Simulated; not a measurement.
**SnF4 (I4/mmm): zero-pressure volume and bulk modulus with PBE + D3(BJ)-ATM**

The task here is to estimate one member of a computed series from the others.

Method: DFT PBE + D3(BJ)-ATM, scalar-relativistic, plane waves, PAW.

2 further runs of the same task are left out: 1 that didn't finish, 1 set aside as unsound or not needed. Runs told in other sessions of the task aren't counted.

### The system as given

Symmetry: I4/mmm, No. 139, tetragonal system. Conventional cell: a = 4.103 Å, b = 4.103 Å, c = 7.727 Å, α = 90.00°, β = 90.00°, γ = 90.00°. Around Sn (site symmetry 4/mmm) lie 6 F at 1.90 to 2.05 Å. F (site symmetry mmm) is surrounded by 2 Sn at 2.05 Å. F (site symmetry 4mm) has 1 Sn at 1.90 Å in its first shell of neighbours.

Coordinates:

```
CELL_PARAMETERS angstrom
-2.05144 2.05144 3.86348
2.05144 -2.05144 3.86348
2.05144 2.05144 -3.86348
ATOMIC_POSITIONS crystal
Sn 0.00000 0.00000 0.00000
F 0.50000 0.00000 0.50000
F 0.00000 0.50000 0.50000
F 0.24616 0.24616 0.00000
F 0.75384 0.75384 0.00000
```

At PBE, an earlier run found 4.03 GPa for this cell of 13.007 Å³/atom (8×8×8 mesh), gap on the mesh 3.27 eV. The cell is compressed at this level.

The first run:

input.yaml

```yaml
crystal:
  lattice:
    - [-2.0514354442, 2.0514354442, 3.8634751332]
    - [2.0514354442, -2.0514354442, 3.8634751332]
    - [2.0514354442, 2.0514354442, -3.8634751332]
  atoms:
    - { symbol: Sn, position: [0.0, 0.0, 0.0] }
    - { symbol: F, position: [0.5, 0.0, 0.5] }
    - { symbol: F, position: [0.0, 0.5, 0.5] }
    - { symbol: F, position: [0.2461623059, 0.2461623059, 0.0] }
    - { symbol: F, position: [0.7538376941, 0.7538376941, 0.0] }
basis:
  ecutwfc: 420
  ecutrho_ratio: 4
kpoints:
  mp_grid: { grid: [8, 8, 8] }
hamiltonian:
  xc: pbe
  dispersion: d3bjatm
scf:
  occupations: { method: gaussian, width: 0.05 }
output:
  forces: true
  stress: true
  eigenvalues: true
relax:
  f_tol: 0.02
  max_steps: 40
  cell: { stress_tol: 0.2, fix: [volume] }
```

On the command line:

```console
$ dft run input.yaml --threads 4 --pin off --max-ram 8192MiB --backend cpu --events-out ev --progress --plain --runs-dir out
```

Steps of the session up to this table: At the given cell; Stepping to 13.241 Å³/atom; Stepping to 13.810 Å³/atom; Stepping to 13.962 Å³/atom; Stepping to 14.035 Å³/atom; Volume × 0.98 of the new zero; Volume × 1.02 of the new zero; Volume × 0.96 of the new zero; Volume × 1.04 of the new zero.

One table of the session follows, with a row left open; its other results are not shown here.

It belongs to the step «Energy and pressure against volume». 

```
volume (Å³/atom)  energy (meV/atom)  pressure (GPa)
          13.474               1.93            1.28
          13.754               0.44            0.63
          14.035               0.00            0.01
          14.316                  ?               ?
          14.597               1.37           -0.74
```

**Question.** Estimate the row for volume (Å³/atom) = 14.316.

Worked estimate for «energy (meV/atom)». A straight line through the neighbours (14.035, 0.00) and (14.597, 1.37) gives 0.00 + (1.37 − 0.00) × (14.316 − 14.035) / (14.597 − 14.035) = 0.69; a parabola fitted to 3 rows on both sides gives 0.31.

**Answer.** energy (meV/atom): 0.40; pressure (GPa): -0.43. In «energy (meV/atom)» the line misses by +0.29 and the parabola by -0.09.

Cost: 10 of the runs behind this (inputs of 5 atoms) took 4.1 to 12 s of wall time each (median 8.2 s), on 4 threads of Arm Neoverse V1. Among them: PBE fixed-volume relaxation, 12 s. The hosts were shared, and the program was a development build.
